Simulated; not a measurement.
# Mg on Co(0001): change of the work function

How does Mg on the fcc site change the work function of Co(0001) as the layer fills?

Calculated with an electronic-structure code; plane-wave DFT, PBE, built-in PAW.

Most raw output is cut from this account.

### 1. The structure

The cell holds 4 atoms: 4 Co. Cell: a = 2.510 Å, b = 2.510 Å, c = 24.107 Å, α = 90.0°, β = 90.0°, γ = 60.0°. Vacuum lies along c.

### 2. The clean slab

The bare slab comes first, as the zero from which every change is counted. The two lowest layers are held at bulk places and the upper ones relax. The dipole correction removes the false field that a one-sided slab makes across the periodic vacuum, so each face gets a flat vacuum level of its own.

input.yaml reads:

```yaml
crystal:
  lattice:
    - [2.51, 0.0, 0.0]
    - [1.255, 2.1737237635, 0.0]
    - [0.0, 0.0, 24.10683]
  atoms:
    - { symbol: Co, position: [0.6666666667, 0.6666666667, 0.3733381784], spin: 1.7 }
    - { symbol: Co, position: [0.0, 0.0, 0.4577793928], spin: 1.7 }
    - { symbol: Co, position: [0.6666666667, 0.6666666667, 0.5422206072], spin: 1.7 }
    - { symbol: Co, position: [0.0, 0.0, 0.6266618216], spin: 1.7 }
magnetization:
  spin_polarized: true
kpoints:
  mp_grid: { grid: [12, 12, 1] }
hamiltonian:
  xc: pbe
scf:
  occupations: { method: fermi_dirac, width: 0.1 }
  convergence: { dr2_threshold: 1.0e-08 }
efield:
  axis: 3
  dipole_correction: true
  ramp_position: 0.97
  ramp_width: 0.06
relax:
  f_tol: 0.02
  max_steps: 60
  constraints: [{ sites: [0, 1] }]
output:
  write_potential: true
  write_density: true
  volumetric_format: npy
```

Command:

```sh
$ dft run input.yaml --threads 4 --pin off --max-ram 16384MiB --backend cpu --events-out ev --progress --plain --runs-dir out
```

Wall time 36 s (4 threads of Arm Neoverse V1, shared host); peak memory 0.53 GiB; 2.3 min of CPU time.

Step by step:

| step | energy less that of the first step (eV) | largest force component (eV/Å) |
| --- | --- | --- |
| 1 | 0.0000 | 0.4887 |
| 2 | -0.0156 | 0.3161 |
| 3 | -0.0236 | 0.0611 |
| 4 | -0.0238 | 0.0066 |

Forces are held to the 6 operations that the run works with; a distortion that breaks them can't arise in this run.

The atoms that moved most (Å):

| atom | dx | dy | dz | length |
| --- | --- | --- | --- | --- |
| Co4 | 0.000 | 0.000 | -0.080 | 0.080 |
| Co3 | 0.000 | 0.000 | 0.010 | 0.010 |

The relaxed structure:

```cif
data_structure
_symmetry_space_group_name_H-M 'P 1'
_symmetry_Int_Tables_number 1
_cell_length_a 2.5100
_cell_length_b 2.5100
_cell_length_c 24.1068
_cell_angle_alpha 90.000
_cell_angle_beta 90.000
_cell_angle_gamma 60.000
_cell_volume 131.53
loop_
_atom_site_label
_atom_site_type_symbol
_atom_site_fract_x
_atom_site_fract_y
_atom_site_fract_z
_atom_site_occupancy
Co1 Co 0.66667 0.66667 0.37334 1
Co2 Co 0.00000 0.00000 0.45778 1
Co3 Co 0.66667 0.66667 0.54263 1
Co4 Co 0.00000 0.00000 0.62333 1
```

This step gave:

```
energy at zero smearing        : -20503.1176 eV
total moment                   : 6.836 μB
site moments                   : 1.820, 1.758, 1.742, 1.793 μB
work function, upper face      : 4.925 eV
work function, lower face      : 4.989 eV
dipole along the normal        : 0.001909 e·Å
step between the vacuum levels : -0.06331 eV
```

Running mean over 2.03561 Å of the planar mean; the ramp of the sawtooth is left out. Electron's electrostatic potential energy less the Fermi level against z:

| z (Å) | electron's electrostatic potential energy less the Fermi level (eV) |
| --- | --- |
| 3.0 | 4.99 |
| 3.5 | 4.99 |
| 4.0 | 4.99 |
| 4.5 | 4.99 |
| 5.0 | 4.98 |
| 5.5 | 4.97 |
| 6.0 | 4.92 |
| 6.5 | 4.76 |
| 7.0 | 4.21 |
| 7.5 | 1.91 |
| 8.0 | -3.46 |
| 8.5 | -8.57 |
| 9.0 | -10.3 |
| 9.5 | -10.5 |
| 10.0 | -10.5 |
| 10.5 | -10.5 |
| 11.0 | -10.6 |
| 11.5 | -10.5 |
| 12.0 | -10.5 |
| 12.5 | -10.5 |
| 13.0 | -10.6 |
| 13.5 | -11.1 |
| 14.0 | -11.5 |
| 14.5 | -11.2 |
| 15.0 | -10.4 |
| 15.5 | -8.77 |
| 16.0 | -3.80 |
| 16.5 | 1.67 |
| 17.0 | 4.09 |
| 17.5 | 4.69 |
| 18.0 | 4.86 |
| 18.5 | 4.91 |
| 19.0 | 4.92 |
| 19.5 | 4.92 |
| 20.0 | 4.93 |
| 20.5 | 4.93 |
| 21.0 | 4.93 |

Site moment by atom:

| atom | site moment (μB) |
| --- | --- |
| Co1 | 1.82 |
| Co2 | 1.76 |
| Co3 | 1.74 |
| Co4 | 1.79 |

The relaxation took 4 steps and lowered the energy by 0.024 eV; the largest force on the free atoms ends at 0.0066 eV/Å.

The work function of the upper face is 4.93 eV.

### 3. Adsorbate added, k-mesh 4×4×1, coverage 0.111 ML

System of this step: Mg/Co(0001). The cell holds 37 atoms: 36 Co and 1 Mg. Its edges and angles: a = 7.530 Å, b = 7.530 Å, c = 26.364 Å, α = 90.0°, β = 90.0°, γ = 60.0°. Vacuum lies along c.

The clean slab as it ended is repeated in the plane and the adsorbate is set on one face; the cell's size fixes the coverage, and the k-mesh shrinks with it to keep the sampling density about even. Adsorbate and upper layers relax, since the dipole depends on the height.

input.yaml reads:

```yaml
crystal:
  lattice:
    - [7.53, 0.0, 0.0]
    - [3.765, 6.5211712905, 0.0]
    - [0.0, 0.0, 26.3637507953]
  atoms:
    - { symbol: Co, position: [0.2222222222, 0.2222222222, 0.3413778286], spin: 1.82 }
    - { symbol: Co, position: [0.0, 0.0, 0.4185902866], spin: 1.76 }
    - { symbol: Co, position: [0.2222222222, 0.2222222222, 0.4961743575], spin: 1.74 }
    - { symbol: Co, position: [0.0, 0.0, 0.569965981], spin: 1.79 }
    - { symbol: Co, position: [0.2222222222, 0.5555555556, 0.3413778286], spin: 1.82 }
    - { symbol: Co, position: [0.0, 0.3333333333, 0.4185902866], spin: 1.76 }
    - { symbol: Co, position: [0.2222222222, 0.5555555556, 0.4961743575], spin: 1.74 }
    - { symbol: Co, position: [0.0, 0.3333333333, 0.569965981], spin: 1.79 }
[... 25 atom lines left out ...]
    - { symbol: Co, position: [0.6666666667, 0.6666666667, 0.4185902866], spin: 1.76 }
    - { symbol: Co, position: [0.8888888889, 0.8888888889, 0.4961743575], spin: 1.74 }
    - { symbol: Co, position: [0.6666666667, 0.6666666667, 0.569965981], spin: 1.79 }
    - { symbol: Mg, position: [0.1111111111, 0.1111111111, 0.6586221714] }
magnetization:
  spin_polarized: true
kpoints:
  mp_grid: { grid: [4, 4, 1] }
hamiltonian:
  xc: pbe
scf:
  occupations: { method: fermi_dirac, width: 0.1 }
  convergence: { dr2_threshold: 1.0e-08 }
efield:
  axis: 3
  dipole_correction: true
  ramp_position: 0.97
  ramp_width: 0.06
relax:
  f_tol: 0.02
  max_steps: 60
  constraints:
    - { sites: [0, 1, 4, 5, 8, 9, 12, 13, 16, 17, 20, 21, 24, 25, 28, 29, 32, 33] }
output:
  write_potential: true
  write_density: true
  volumetric_format: npy
```

Wall time 32 min (4 threads); peak memory 10 GiB.

Relaxation path:

| step | energy less that of the first step (eV) | largest force component (eV/Å) |
| --- | --- | --- |
| 1 | 0.0000 | 0.7534 |
| 2 | -0.0780 | 0.2892 |
| 3 | -0.0508 | 0.2645 |
| 4 | -0.0916 | 0.1194 |
| 5 | -0.0949 | 0.0236 |
| 6 | -0.0952 | 0.0012 |

Relaxation step 3 was tried and not accepted.

Forces are held to the 6 operations that the run works with; a distortion that breaks them can't arise in this run.

The atoms that moved most (Å):

| atom | dx | dy | dz | length |
| --- | --- | --- | --- | --- |
| Mg37 | 0.000 | 0.000 | -0.226 | 0.226 |
| Co20 | -0.014 | -0.008 | 0.019 | 0.025 |
| Co32 | 0.014 | -0.008 | 0.019 | 0.025 |
| Co24 | 0.000 | 0.016 | 0.019 | 0.025 |
| Co4 | -0.017 | -0.010 | -0.013 | 0.024 |
| Co16 | 0.017 | -0.010 | -0.013 | 0.024 |
| Co8 | 0.000 | 0.020 | -0.013 | 0.024 |
| Co7 | 0.004 | -0.002 | 0.011 | 0.012 |

Final coordinates:

```
Co Mg
1.0
     7.53000    0.00000    0.00000
     3.76500    6.52117    0.00000
     0.00000    0.00000   26.36375
Co Mg
36 1
Cartesian
  2.5100 1.4491 9.0000
  0.0000 0.0000 11.0356
  2.5143 1.4517 13.0720
  -0.0173 -0.0100 15.0131
  3.7650 3.6229 9.0000
  1.2550 2.1737 11.0356
  3.7686 3.6208 13.0925
  1.2550 2.1937 15.0131
  5.0200 5.7966 9.0000
  2.5100 4.3474 11.0356
  5.0200 5.7916 13.0720
  2.5098 4.3475 15.0347
  5.0200 1.4491 9.0000
  2.5100 0.0000 11.0356
  5.0200 1.4533 13.0925
  2.5273 -0.0100 15.0131
  6.2750 3.6229 9.0000
  3.7650 2.1737 11.0356
  6.2714 3.6208 13.0925
  3.7512 2.1657 15.0456
  7.5300 5.7966 9.0000
  5.0200 4.3474 11.0356
  7.5329 5.7949 13.0766
  5.0200 4.3634 15.0456
  7.5300 1.4491 9.0000
  5.0200 0.0000 11.0356
  7.5257 1.4517 13.0720
  5.0200 -0.0002 15.0347
  8.7850 3.6229 9.0000
  6.2750 2.1737 11.0356
  8.7850 3.6262 13.0766
  6.2888 2.1657 15.0456
  10.0400 5.7966 9.0000
  7.5300 4.3474 11.0356
  10.0371 5.7949 13.0766
  7.5302 4.3475 15.0347
  1.2550 0.7246 17.1380
```

Numbers from this step:

```
energy at zero smearing        : -186452.2001 eV
total moment                   : 61.28 μB
work function, upper face      : 3.469 eV
work function, lower face      : 4.979 eV
dipole along the normal        : 0.4098 e·Å
step between the vacuum levels : -1.510 eV
```

Running mean over 2.03561 Å of the planar mean; the ramp of the sawtooth is left out. Electron's electrostatic potential energy less the Fermi level against z:

| z (Å) | electron's electrostatic potential energy less the Fermi level (eV) |
| --- | --- |
| 3.5 | 4.98 |
| 4.0 | 4.98 |
| 4.5 | 4.98 |
| 5.0 | 4.97 |
| 5.5 | 4.96 |
| 6.0 | 4.92 |
| 6.5 | 4.75 |
| 7.0 | 4.19 |
| 7.5 | 1.91 |
| 8.0 | -3.46 |
| 8.5 | -8.59 |
| 9.0 | -10.3 |
| 9.5 | -10.5 |
| 10.0 | -10.5 |
| 10.5 | -10.5 |
| 11.0 | -10.5 |
| 11.5 | -10.5 |
| 12.0 | -10.5 |
| 12.5 | -10.5 |
| 13.0 | -10.6 |
| 13.5 | -11.0 |
| 14.0 | -11.5 |
| 14.5 | -11.1 |
| 15.0 | -10.5 |
| 15.5 | -8.99 |
| 16.0 | -4.62 |
| 16.5 | 0.0381 |
| 17.0 | 1.94 |
| 17.5 | 2.24 |
| 18.0 | 2.55 |
| 18.5 | 3.05 |
| 19.0 | 3.31 |
| 19.5 | 3.41 |
| 20.0 | 3.45 |
| 20.5 | 3.46 |
| 21.0 | 3.47 |
| 21.5 | 3.47 |
| 22.0 | 3.47 |
| 22.5 | 3.47 |
| 23.0 | 3.47 |

Site moment by element, in μB:

| element | atoms | mean | spread (r.m.s.) | least | largest |
| --- | --- | --- | --- | --- | --- |
| Co | 36 | 1.77 | 0.05 | 1.65 | 1.82 |
| Mg | 1 | 0.00 | 0.00 | 0.00 | 0.00 |

The atoms farthest from the mean of their element:

| atom | x, y, z (Å) | site moment (μB) |
| --- | --- | --- |
| Co4 | -0.02, -0.01, 15.01 | 1.65 |
| Co8 | 1.26, 2.19, 15.01 | 1.65 |
| Co16 | 2.53, -0.01, 15.01 | 1.65 |
| Co21 | 7.53, 5.80, 9.00 | 1.82 |
| Co33 | 10.04, 5.80, 9.00 | 1.82 |
| Co29 | 8.79, 3.62, 9.00 | 1.82 |
| Co13 | 5.02, 1.45, 9.00 | 1.82 |
| Co17 | 6.28, 3.62, 9.00 | 1.82 |

The relaxation took 6 steps and lowered the energy by 0.095 eV; the largest force on the free atoms ends at 0.0012 eV/Å.

The covered face has 3.47 eV, -1.46 eV against the clean one; the bare back face has moved by -0.01 eV, a measure of how thin the slab is.

(Continued in part 2 of 2.)

[Logs are printed without paths, hosts, clocks, repeated set-up lines and the standing remarks that a program may print on its own settings, such as how far it seeks lower states.]

[Hosts, paths, dates, database ids (printed as entryN), source tags and the programs' standing remarks are cut or masked in the printed files.]

[Maps of the electrostatic potential energy from the program leave out the sawtooth potential of an applied field or a dipole correction, so their vacuum need not be flat; planar profiles and work functions include it.]
